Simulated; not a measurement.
Level of theory: DFT PBE, scalar-relativistic, plane waves, PAW. Settings: cutoff 420 eV, Γ-centred meshes spaced at most about 0.3 Å⁻¹ (2π included), Gaussian smearing. No spin polarisation in the final relaxations.

All energies are static (0 K, no zero-point motion).

Two forms of AlGaAs2 were relaxed alike.

A.

```cif
data_structure
_symmetry_space_group_name_H-M 'P-4m2'
_symmetry_Int_Tables_number 115
_cell_length_a 4.0584
_cell_length_b 4.0584
_cell_length_c 5.7335
_cell_angle_alpha 90.000
_cell_angle_beta 90.000
_cell_angle_gamma 90.000
_cell_volume 94.43
loop_
_atom_site_label
_atom_site_type_symbol
_atom_site_symmetry_multiplicity
_atom_site_Wyckoff_symbol
_atom_site_fract_x
_atom_site_fract_y
_atom_site_fract_z
_atom_site_occupancy
Al1 Al 1 c 0.50000 0.50000 0.50000 1
Ga1 Ga 1 a 0.00000 0.00000 0.00000 1
As1 As 2 g 0.50000 0.00000 0.25171 1
```

B.

```cif
data_structure
_symmetry_space_group_name_H-M 'P3m1'
_symmetry_Int_Tables_number 156
_cell_length_a 4.0457
_cell_length_b 4.0457
_cell_length_c 6.6596
_cell_angle_alpha 90.000
_cell_angle_beta 90.000
_cell_angle_gamma 120.000
_cell_volume 94.40
loop_
_atom_site_label
_atom_site_type_symbol
_atom_site_symmetry_multiplicity
_atom_site_Wyckoff_symbol
_atom_site_fract_x
_atom_site_fract_y
_atom_site_fract_z
_atom_site_occupancy
Al1 Al 1 a 0.00000 0.00000 0.49881 1
Ga1 Ga 1 c 0.66667 0.33333 0.00077 1
As1 As 1 c 0.66667 0.33333 0.37536 1
As2 As 1 a 0.00000 0.00000 0.87306 1
```

Question: Which is lower in energy, and by how much?

Answer: A is lower, by 7 meV/atom. A has Al and Ga ordered on zinc blende sites, space group P-4m2 (No. 115), 23.6 Å³/atom and a gap of 0.86 eV on its mesh; B has Al and Ga ordered on wurtzite sites, space group P3m1 (No. 156), 23.6 Å³/atom and a gap of 0.60 eV. In A, Al has 4 As at 2.48 Å; around Ga lie 4 As at 2.49 Å; As has 2 Al at 2.48 Å and 2 Ga at 2.49 Å. In B, Al is surrounded by 4 As at 2.48–2.49 Å; around Ga lie 4 As at 2.49 Å; around As on its first site lie 3 Al at 2.48 Å and 1 Ga at 2.49 Å; 1 more site not described. Both come from invented guesses.

Kohn–Sham gaps at this level usually fall short of measured ones.

Run times: of two of the runs behind this (PBE cell relaxation; inputs of 4 atoms), the shorter took 45 s of wall time and the longer 47 s, on one thread of Intel Xeon at 2.7 GHz. Launch command: `dft run input.yaml --threads 1 --pin off --max-ram 2560MiB --backend cpu --events-out ev --progress --plain --runs-dir out`. The hosts were shared, so the times are rough. The program was a development build.
